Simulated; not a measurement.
## BiSb4: a first pass over candidate cells

All numbers below come from an electronic-structure code, DFT PBE, scalar-relativistic, plane waves, PAW. The screen uses 420 eV, coarse Γ-centred meshes (up to 0.6 Å⁻¹ on the start cell), Gaussian smearing of 0.2 eV, tolerances of 0.08 eV/Å and 0.8 GPa and 16 steps at most, with the symmetry of each start kept. No spin polarisation. Energies are free energies per atom, good to about 0.1 eV/atom between metallic cells, end volumes are rough, and groups of ends are read at 0.1 Å.

The candidates are structure types from databases with the species swapped and random cells on Wyckoff sites, with guessed sizes.

```tsv
#	made from	sites	V start (Å³/atom)
1	random sites (I4/mmm)	Sb 4c, 4d; Bi 2a	34.2
2	random sites (P6_3/mmc)	Sb 2a, 6h; Bi 2c	28.9
3	random sites (Pm-3m)	Sb 3c, 1b; Bi 1a	31.0
4	random sites (Cmmm)	Sb 4f, 4h; Bi 2d	34.4
5	random sites (I-43m)	Sb 8c; Bi 2a	32.4
6	random sites (P6/mmm)	Sb 4h; Bi 1a	35.0
7	random sites (I4mm)	Sb 8c; Bi 2a	32.5
8	HoAu4 cell (I4/m)	Sb 8h; Bi 2a	26.6
9	random sites (P6/mmm)	Sb 2c, 2e; Bi 1a	30.1
10	random sites (R-3m)	Sb 6c, 6c; Bi 3b	29.5
11	NbTe4 cell (P4/mcc)	Sb 8m; Bi 2a	29.9
12	SnI4 cell (P-43m)	Sb 4e; Bi 1a	33.1
13	random sites (P-62m)	Sb 1b, 3g; Bi 1a	36.4
14	random sites (Amm2)	Sb 8f; Bi 2b	36.8
15	random sites (P4mm)	Sb 1b, 2c, 1b; Bi 1a	36.4
16	random sites (F-43m)	Sb 16e; Bi 4b	35.8
17	random sites (Pm-3m)	Sb 1a, 3c; Bi 1b	30.6
18	random sites (F-43m)	Sb 24f, 4d, 4a; Bi 4c, 4b	28.9
19	OsCl4 cell (Cmmm)	Sb 4g, 4j; Bi 2a	29.3
20	Tl4Sn cell (R-3m)	Sb 6c, 6c; Bi 3a	28.4
21	random sites (P4/mmm)	Sb 4i; Bi 1a	30.8
22	random sites (R3m)	Sb 9b, 3a; Bi 3a	34.7
23	random sites (I4mm)	Sb 2a, 4b, 2a; Bi 2a	31.6
24	random sites (P6/mmm)	Sb 3g, 1a; Bi 1b	36.0
25	random sites (I4/mmm)	Sb 8h; Bi 2a	32.5
26	random sites (Im-3m)	Sb 8c; Bi 2a	29.0
```

Q: What does the screen give?

A: The lowest end, though stopped early, has space group R-3m (No. 166) and 29.5 Å³/atom; only candidate 20 reaches it. The lowest start before relaxing, candidate 14, ends close behind. 4 other ends lie within 0.1 eV/atom of it, so the top isn't resolved yet.

```csv
#,E start (eV/atom),E end (eV/atom),end group,V end (Å³/atom),finished,same end as
20,0.24,0.00,R-3m,29.5,stopped early,-
21,0.42,0.04,P4/mmm,32.0,yes,-
14,0.17,0.04,Amm2,32.9,yes,-
8,0.21,0.08,I4/m,31.1,yes,-
11,0.77,0.10,P4/mcc,30.2,yes,-
15,0.79,0.10,P4mm,37.9,yes,-
6,0.18,0.11,P6/mmm,32.6,yes,-
10,0.38,0.12,R-3m,37.3,yes,-
22,0.46,0.13,R3m,35.6,yes,-
23,1.20,0.15,I4mm,32.7,yes,-
19,2.43,0.16,Cmmm,33.7,yes,-
4,8.77,0.17,Cmmm,31.8,stopped early,-
25,1.37,0.18,I4/mmm,34.3,yes,-
7,1.24,0.22,I4mm,39.2,yes,-
2,0.45,0.30,P6_3/mmc,31.9,yes,-
16,0.52,0.31,F-43m,35.7,yes,-
26,0.67,0.41,Im-3m,35.9,yes,-
5,2.66,0.41,Im-3m,36.1,yes,26
12,1.95,0.43,P-43m,36.4,yes,-
3,0.65,0.54,Pm-3m,35.8,yes,-
13,0.81,0.59,P-62m,43.3,yes,-
1,0.78,0.61,I4/mmm,41.5,yes,-
9,4.03,0.67,P6/mmm,48.7,yes,-
24,0.87,0.69,P6/mmm,43.2,yes,-
17,1.06,0.78,Pm-3m,38.4,yes,-
18,1.24,0.81,F-43m,37.1,yes,-
```

Energies count from the lowest end; groups are read at 0.1 Å. Cells stopped early, at the step cap or the time limit, are upper bounds. Ends are matched loosely, so a merged end can be a slightly distorted copy, and ends listed apart can be strained forms of one structure.

These runs have no spin–orbit coupling, which can matter for Bi and Sb. The runs shown took about 19 CPU minutes on Arm Neoverse V2, a shared host. Some candidate types were left out of the draw beforehand, so a known form may be missing.
